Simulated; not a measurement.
Gradients around a point defect in ZnS with Se replacing S

Defect: Se replacing S, neutral cell, 36 atoms; a supercell of ZnS (space group P6_3mc) built from an entry of the Crystallography Open Database (COD), with the ions relaxed around the defect (PBE).

Space group P31m (No. 157); a = 6.6026, c = 18.6900 Å, γ = 120.00°.

```
site  Wyckoff  site symmetry       x       y       z
 Zn1       3c            ..m  0.6656  0.6656  0.9988
 Zn4       3c            ..m  0.6675  0.6675  0.5011
 Zn7       1a            3.m  0.0000  0.0000  0.1617
 Zn8       2b            3..  0.3333  0.6667  0.1663
Zn10       3c            ..m  0.0000  0.6666  0.6672
Zn13       3c            ..m  0.0000  0.6551  0.3353
Zn16       1a            3.m  0.0000  0.0000  0.8332
Zn17       2b            3..  0.3333  0.6667  0.8327
 S19       3c            ..m  0.6644  0.6644  0.1237
 S22       3c            ..m  0.6669  0.6669  0.6260
  Se       1a            3.m  0.0000  0.0000  0.2915
 S26       2b            3..  0.3333  0.6667  0.2913
 S28       3c            ..m  0.0000  0.6669  0.7917
 S31       3c            ..m  0.0000  0.6652  0.4597
 S34       1a            3.m  0.0000  0.0000  0.9579
 S35       2b            3..  0.3333  0.6667  0.9572
```

One atom of each set is listed.

The numbers come from a DFT calculation (r2SCAN, plane waves and PAW, scalar-relativistic, 500 eV cutoff, Γ-centred 3×3×1 k-points, Fermi–Dirac smearing 0.01 eV).

Conventions: |V_zz| ≥ |V_yy| ≥ |V_xx|, η = (V_xx − V_yy)/V_zz, C_Q = eQV_zz/h.

Moments used: Q(67Zn) = 122.0 mb; Q(33S) = -69.40 mb. A dash for C_Q marks nuclei without such a moment.

The last gradient column comes from a run on the pure host: its own cell of 12 atoms at the same lattice, r2SCAN, 8×8×2 k-points, ions relaxed with PBE. Small differences can come from the two k-meshes.

Question: List the sites by distance from the defect with their parameters.

Answer: The run is not spin-polarised.

| site | atoms alike | distance (Å) | to the next image (Å) | V_zz (10²¹ V/m²) | η | C_Q (MHz) | V_zz (η) in the pure host |
| --- | --- | --- | --- | --- | --- | --- | --- |
| Se | 1 | 0.00 | 6.60 | 0.75 | 0.00 | – | S <0.005 |
| Zn13 | 3 | 2.42 | 4.40 | 0.79 | 0.24 | 2.33 | 0.055 (0.00) |
| Zn7 | 1 | 2.43 | 7.03 | 0.79 | 0.00 | 2.33 | 0.073 (0.00) |
| S26 | 2 | 3.81 | 3.81 | 0.89 | 0.00 | -1.49 | <0.005 |
| S19 | 3 | 3.84 | 5.39 | 0.44 | 0.54 | -0.738 | 0.18 (0.00) |
| S31 | 3 | 3.84 | 5.40 | 0.50 | 0.71 | -0.840 | 0.057 (0.00) |
| Zn8 | 2 | 4.47 | 4.47 | 0.084 | 0.00 | 0.248 | 0.073 (0.00) |
| Zn4 | 3 | 4.49 | 5.90 | -0.13 | 0.44 | -0.372 | -0.061 (0.00) |
| Zn1 | 3 | 5.90 | 7.02 | 0.14 | 0.49 | 0.416 | -0.061 (0.00) |
| Zn17 | 2 | 9.38 | 9.38 | <0.005 | – | ≈0 | 0.055 (0.00) |
| S28 | 3 | 9.60 | 9.60 | -0.17 | 0.01 | 0.283 | <0.005 |

The nearest sites are listed, then the nearest (where missing) and the farthest of each element: 11 of 16 sites, with |V_zz| up to 0.11 on the others.

Against the pure host, among the host's own atoms, the gradient tensor moves most on S26 at 3.81 Å, by 0.88 along its most changed direction (V_zz from <0.005 to 0.89); on S28, the farthest listed (9.60 Å), it moves by 0.17. On Zn13, S19, S31 and Zn1 the largest value lies along another axis than in the host, so the two V_zz can't be compared directly.

The impurity has 4 Zn at 2.42–2.43 Å.

The defect repeats with the cell of 36 atoms, so it feels its images. S26, Zn8, Zn17 and S28 lie about as near to a second image as to the first, so V_zz and η there (zeros too) aren't those beside a lone defect. The relaxation keeps the site symmetry 3m of the start, so the impurity can move only along its axis; a start off the site could end lower. With these PAW files V_zz is typically within 2 to 3 % of all-electron values, but misses above 10 % occur on Zn.

Hardware: 1 thread of Arm Neoverse V1 (aarch64; 8 cores open to the job, memory cap 3.0 GiB, no GPU), a shared host with a load of 0.3 a core. Wall time 3.7 min, CPU time 3.7 min, peak memory 2.3 GiB.
